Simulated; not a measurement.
CsH (rocksalt) was relaxed with 5 functionals, cell and atoms free, the symmetry of the start kept (meshes: PBE 8×8×8, r2SCAN 6×6×6, PBEsol 6×6×6, LDA 6×6×6, HSE06 4×4×4). Calculated for a static, non-magnetic cell.

The PBE result:
```xyz
2
Lattice="0.0000 3.2147 3.2147 3.2147 0.0000 3.2147 3.2147 3.2147 0.0000" Properties=species:S:1:pos:R:3 pbc="T T T"
Cs    0.0000    0.0000    0.0000
H     3.2147    3.2147    3.2147
```

It is cubic, Fm-3m (No. 225); a = 6.429 Å in the conventional setting, 33.22 Å³ an atom. Cs has 6 H at 3.21 Å; H has 6 Cs at 3.21 Å.

**Question.** Order the functionals by the relaxed volume, smallest first.
A. r2SCAN
B. PBE
C. HSE06
D. LDA
E. PBEsol

**Answer.** D (28.37 Å³/atom), E (30.59 Å³/atom), A (32.44 Å³/atom), C (32.85 Å³/atom), B (33.22 Å³/atom).

**Question.** How does the cell change with PBEsol?

**Answer.** a = 6.255 Å; the volume differs by -7.9 % from PBE's. Around Cs lie 6 H at 3.13 Å; around H lie 6 Cs at 3.13 Å.

**Question.** What lattice does LDA give?

**Answer.** a = 6.100 Å; the volume differs by -14.6 % from PBE's. Cs is surrounded by 6 H at 3.05 Å; H is surrounded by 6 Cs at 3.05 Å.

**Question.** Held at the r2SCAN cell, what mean stress do LDA and PBE find, and does its sign point to their own minimum?

**Answer.** Yes. LDA -1.26 GPa, and its relaxed volume is -12.5 % from r2SCAN's; PBE +0.25 GPa, and its relaxed volume is +2.4 % from r2SCAN's. Compression counts positive, so a positive stress asks for a larger cell.

Wall times with 2 atoms in the input: LDA single point, 1.8 s; PBE band structure, 2.4 s; LDA relaxation, 3.5 s; PBEsol relaxation, 4.2 s; PBE relaxation, 7.9 s; r2SCAN relaxation, 10 s; HSE06 relaxation, 51 s. They ran on 2 threads (processor not recorded). Launch command: `dft run input.yaml --threads 2 --pin off --max-ram 2211MiB --backend cpu --events-out ev --progress --plain --runs-dir out`. Each time covers all that its run computed. The program was a development build.
